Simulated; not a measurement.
The calculation used DFT PBE, scalar-relativistic, plane waves, PAW. All cells share a 420 eV cutoff and Γ-centred k meshes spaced about 0.3 Å⁻¹ or finer (0.25 for metals, 2π included). No spin polarisation.

All energies are static (0 K, no zero-point motion).

Two forms of Sr2AlO were relaxed alike.

A.

```
Sr Al O
1.0
     3.76749    0.00000    0.00000
    -1.88375    3.26274    0.00000
     0.00000    0.00000   16.50377
Sr Al O
4 2 2
Cartesian
  1.8837 1.0876 15.0222
  0.0000 2.1752 1.4816
  1.8837 1.0876 9.7335
  0.0000 2.1752 6.7703
  0.0000 2.1752 12.3778
  1.8837 1.0876 4.1259
  0.0000 0.0000 0.0000
  0.0000 0.0000 8.2519
```

B.

```
Sr Al O
1.0
     3.69502    0.00000    0.00000
    -1.84751    3.19998    0.00000
     0.00000    0.00000    8.33163
Sr Al O
2 1 1
Direct
  0.33333 0.66667 0.18110
  0.66667 0.33333 0.81890
  0.00000 0.00000 0.50000
  0.00000 0.00000 0.00000
```

Task: Which would you expect to be lower, and how large is the difference?

Result: A is lower, by 18 meV/atom. A has space group P6_3/mmc (No. 194), 25.4 Å³/atom and no gap on its mesh; B has space group P-3m1 (No. 164), 24.6 Å³/atom and no gap. In A, around Sr lie 3 O at 2.63 Å, 3 Al at 3.42 Å and 9 Sr at 3.68–3.77 Å; Al has 6 Sr at 3.42 Å and 6 Al at 3.77 Å; around O lie 6 Sr at 2.63 Å. In B, Sr is surrounded by 3 O at 2.61 Å, 3 Al at 3.41 Å and 9 Sr at 3.70 Å; Al has 6 Sr at 3.41 Å, 6 Al at 3.70 Å and 2 O at 4.17 Å; around O lie 6 Sr at 2.61 Å, 6 O at 3.70 Å and 2 Al at 4.17 Å. Both come from trial cells of a structure search, whose lowest cell (C2/m, 27.2 Å³/atom) lies 118 meV/atom below the lower of the two.

The k mesh leaves some 4 meV/atom of noise in the energy of each metallic cell. In P-3m1 an odd number of electrons in the primitive cell allows no gap without spin; a larger cell or a magnetic state could open one. A magnetic state wasn't ruled out in cells without spin, among them P6_3/mmc. Trial moments fell under 0.15 μB along the way in P6_3/mmc and P-3m1; another start might hold them. Cells relaxed within their symmetry can be saddle points. Some structure types and database cells were kept out of the candidates from the start, so a known form may be missing.

Wall time of the runs with 4 to 8 atoms in the input, where recorded: PBE single point (4 runs), 2.5 to 5.5 s each; PBE cell relaxation (3 runs), 13 s to 3 min each. They ran on one thread of AMD EPYC 9R45 (Zen 5). Launch command: `dft run input.yaml --threads 1 --pin off --max-ram 2560MiB --backend cpu --events-out ev --progress --plain --runs-dir out`. This isn't a like-for-like benchmark. The hosts were shared with other jobs. The program was a development build.
